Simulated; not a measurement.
Migration barriers of interstitials in zincblende crystals

Calculated with an electronic-structure code (density functional theory, PAW, plane waves); no spin–orbit coupling unless a column names it. Nudged elastic band with a climbing image, PBEsol, fixed supercells of 65 atoms, the single k point (¼, ¼, ¼) without its symmetry partners, no charge corrections. The last column is HSE06 on the PBEsol first end and highest image.

```csv
crystal,atom that jumps,cell charge,moment (μB),jump of the moving atom (Å),barrier forward (eV),barrier back (eV),HSE06 forward (eV)
AlAs,Mg,+2,0 (no spin),2.45,0.78,0.96,0.80
AlN,Be,+2,0 (no spin),3.07,3.14,3.14,-0.05
AlN,Na,+1,0 (no spin),1.89,?,?,?
AlP,Ag,+1,0 (no spin),2.35,0.25,0.47,0.28
AlP,Be,+2,0 (no spin),3.83,1.04,1.04,-0.07
CdS,Na,+1,0 (no spin),2.52,0.63,0.65,0.69
GaP,Mg,+2,0 (no spin),2.35,0.83,0.97,0.87
InP,Au,+1,0 (no spin),3.64,0.63,0.63,0.68
```

Question: Estimate the barrier for the jump of Na in AlN (interstitial, charge +1).

Answer: The run gave 1.35 eV forward and 1.41 eV back, HSE06 1.42 eV forward.

Question: With an assumed attempt frequency of 10¹³ per second, and taking the larger of each row's two barriers, how often does the easiest jump occur at 300 K and at 1000 K?

Answer: Ag in AlP (q = +1), 0.47 eV: 10¹³·exp(−0.47/0.02585) ≈ 1e+05 and 10¹³·exp(−0.47/0.08617) ≈ 4e+10 per second.

Each band follows one chosen jump, which needn't be the easiest path; unequal barriers mean that the two ends are different sites or relaxed differently. The one k point singles out an axis, so ends can be distorted along it. These are migration barriers alone; diffusion also needs the defect to form.

Ag in AlP has the lowest barrier, 0.25 eV forward and 0.47 eV back, so escape from the deeper site limits repeated hopping. A filled, polarisable d shell lets Ag⁺ adapt to changing coordination, which probably eases its passage through the narrow opening between interstitial sites. Na meets a much higher barrier in AlN than in CdS, as expected when a large ion is squeezed through a compact, stiff lattice. The doubly charged Mg ions lie above Ag, Au and Na in CdS, consistent with stronger electrostatic binding to the anions, but Na in AlN breaks any ordering by charge alone.

HSE06 raises the barrier slightly in every row except the two for Be, where it all but vanishes and turns negative. A change of functional is unlikely to remove a barrier of 3.14 eV; a mismatched image or a different electronic solution is more plausible. Until that is resolved, neither the Be barriers nor their contrast with the other ions can be relied on.

Cost: 8 timed runs behind this (PBEsol path search; inputs of 65 atoms) needed 15 to 59 s of wall time each (median 26 s), on one NVIDIA GB200 or GB300 GPU, with 8 threads of Arm Neoverse V2. Launch command of the longest: `dft run in.yaml --threads 8 --pin off --max-ram 118750MiB --runs-dir r --events-out ev --progress --plain --backend cuda --devices 0, --max-vram 170GiB`. The hosts were shared with other jobs. The program was a development build.
